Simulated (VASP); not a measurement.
# RbBr: convergence, self-consistent run

RbBr, P1 (no. 1), 24 atoms in the cell. PBE; PAW potentials Rb_sv, Br (PBE set). VASP 6.6.1.

Wanted: energy within 10 meV/atom; forces within 0.05 eV/Å.

What the run is for: forces in a large cell; Cell repeated: 2 × 2 × 3.

Caution: the series after EDIFF ran at its loose choice, so their scatter is partly unfinished convergence.

POSCAR:
```
RbBr
1.0
    0.0000000000      6.8540000000      6.8540000000
    6.8540000000      0.0000000000      6.8540000000
   10.2810000000     10.2810000000      0.0000000000
Rb Br
12 12
Direct
   -0.0015580000     -0.0091890000      0.0034150000
    0.0001670000     -0.0007380000      0.3319930000
    0.0051390000     -0.0000910000      0.6631820000
    0.0008810000      0.5035580000     -0.0024170000
    0.0002050000      0.4997200000      0.3317810000
   -0.0026750000      0.5057130000      0.6654840000
    0.4983740000     -0.0016230000      0.0037930000
    0.5038570000      0.0047200000      0.3323590000
    0.4997330000      0.0030490000      0.6643590000
    0.4981970000      0.4981820000      0.0017330000
    0.4984470000      0.4966270000      0.3343040000
    0.5025640000      0.5047780000      0.6657570000
    0.2465890000      0.2549920000      0.1650010000
    0.2558430000      0.2478500000      0.4995580000
    0.2548050000      0.2484510000      0.8366770000
    0.2496180000      0.7456340000      0.1675220000
    0.2542990000      0.7457710000      0.5021690000
    0.2502170000      0.7497720000      0.8358110000
    0.7458100000      0.2509550000      0.1676330000
    0.7489340000      0.2506740000      0.4982360000
    0.7486780000      0.2509380000      0.8324330000
    0.7428610000      0.7505260000      0.1685210000
    0.7516270000      0.7524250000      0.5009010000
    0.7516160000      0.7472970000      0.8377710000
```

The series start from Plane-wave cutoff (eV): 250; Projection operators (LREAL): Auto, ROPT -0.00025; Electronic threshold (eV): 1e-5; Parallel layout: defaults; Bands a block (NSIM): NSIM=4; Data layout and linear algebra: defaults. Each series keeps the choices made before it, and each single choice may use up half of a tolerance.

## Plane-wave cutoff (eV)

| Plane-wave cutoff (eV) | Energy less reference (meV/atom) | Forces, largest deviation (eV/Å) | SCF iterations | Time (s) |
|---|---|---|---|---|
| 200 | 3 | 0.003 | 13 | 52 |
| 220 | 1 | 0.002 | 13 | 47 |
| 250 | 0 | 0.002 | 13 | 56 |
| 290 | 0 | 0.004 | 13 | 78 |
| 350 (reference) | 0 | 0.000 | 13 | 67 |

Chosen: 200, the loosest value from which every tighter one stays within half of the tolerance.

## Projection operators (LREAL)

| Projection operators (LREAL) | Energy less reference (meV/atom) | Forces, largest deviation (eV/Å) | SCF iterations | Time (s) |
|---|---|---|---|---|
| Auto, ROPT -0.005 | 2 | 0.006 | 13 | 27 |
| Auto, ROPT -0.002 | 3 | 0.004 | 13 | 26 |
| Auto, ROPT -0.001 | 0 | 0.002 | 13 | 32 |
| Auto, ROPT -0.0005 | 0 | 0.002 | 13 | 33 |
| Auto, ROPT -0.00025 | 0 | 0.001 | 13 | 52 |
| Auto, ROPT -0.0001 | 0 | 0.001 | 13 | 51 |
| False (reference) | 0 | 0.000 | 13 | 26 |

Chosen: Auto, ROPT -0.005.

## Electronic threshold (eV)

| Electronic threshold (eV) | Energy less reference (meV/atom) | Forces, largest deviation (eV/Å) | SCF iterations | Time (s) |
|---|---|---|---|---|
| 0.001 | 0 | 0.002 | 11 | 24 |
| 0.0001 | 0 | 0.000 | 13 | 28 |
| 1e-5 | 0 | 0.000 | 13 | 27 |
| 1e-6 | 0 | 0.000 | 14 | 30 |
| 1e-7 (reference) | 0 | 0.000 | 16 | 32 |

Chosen: 0.001.

## Parallel layout

| Parallel layout | Energy less reference (meV/atom) | Forces, largest deviation (eV/Å) | SCF iterations | Time (s) |
|---|---|---|---|---|
| defaults | 0 | 0.000 | 11 | 24 |
| NCORE=2 | 0 | 0.001 | 11 | 21 |
| NCORE=4 | 0 | 0.001 | 11 | 19 |
| NCORE=8 | 0 | 0.001 | 11 | 18 |
| KPAR=2 | 0 | 0.001 | 11 | 22 |
| KPAR=2 NCORE=2 | 0 | 0.001 | 11 | 21 |
| NPAR=2 | 0 | 0.001 | 11 | 18 |

Chosen: defaults; no other choice that stays within half of the tolerance saves 30 % of the time.

## Bands a block (NSIM)

| Bands a block (NSIM) | Energy less reference (meV/atom) | Forces, largest deviation (eV/Å) | SCF iterations | Time (s) |
|---|---|---|---|---|
| NSIM=4 | 0 | 0.000 | 11 | 24 |
| NSIM=1 | 0 | 0.000 | 11 | 21 |
| NSIM=2 | 0 | 0.000 | 11 | 21 |
| NSIM=8 | 0 | 0.000 | 11 | 22 |
| NSIM=16 | 0 | 0.000 | 11 | 26 |

Chosen: NSIM=4.

## Data layout and linear algebra

| Data layout and linear algebra | Energy less reference (meV/atom) | Forces, largest deviation (eV/Å) | SCF iterations | Time (s) |
|---|---|---|---|---|
| defaults | 0 | 0.000 | 11 | 24 |
| LPLANE=False | 0 | 0.000 | 11 | 22 |
| LSCALAPACK=False | 0 | 0.000 | 11 | 22 |
| LSCALU=True | 0 | 0.000 | 11 | 22 |

Chosen: defaults.

## All choices together

| Input | Energy less reference (meV/atom) | Forces, largest deviation (eV/Å) | Time (s) |
|---|---|---|---|
| the program's defaults (naive) | 0 | 0.019 | 25 |
| chosen settings | 4 | 0.006 | 24 |
| reference settings throughout | 0 | 0.000 | 65 |

The tolerance is met.

## The input

INCAR:
```
GGA = PE
ISMEAR = 0
SIGMA = 0.03
LWAVE = False
LCHARG = False
ISIF = 2
ISYM = 0
PREC = Accurate
LASPH = True
LREAL = Auto
ALGO = Normal
EDIFF = 0.001
NELM = 120
GGA_COMPAT = False
ENCUT = 200
EFERMI = MIDGAP
ROPT = -0.005 -0.005
NSIM = 4
```

KPOINTS:
```
k-points
0
Gamma
  2 2 1
```

Commands:
```
cat potpaw_PBE.64/Rb_sv/POTCAR potpaw_PBE.64/Br/POTCAR > POTCAR
mpirun -np 8 vasp_std > vasp.out
```

The naive input happens to agree within the tolerance here, in 25 s.

Limits: Only the k mesh 2 × 2 × 1 was run, so its error is untested.

The chosen input took VASP 6.6.1 24 s on 8 cores (Intel Xeon Platinum 8488C (Sapphire Rapids)), a shared host.

## An input that fails: Gamma-only program on a mesh of k points

VASP's message: You are using the Gamma-point-only version with more than one k-point or some other non-Gamma k-point.

k mesh: 2 × 2 × 1 becomes 2 × 2 × 2.

Changes against the starting input:
```
- NELM = 120
+ NELM = 62
- vasp_std
+ vasp_gam
(KPOINTS)
-k-points
+Automatic mesh
-  2 2 1
+  2 2 2
+  0 0 0
```
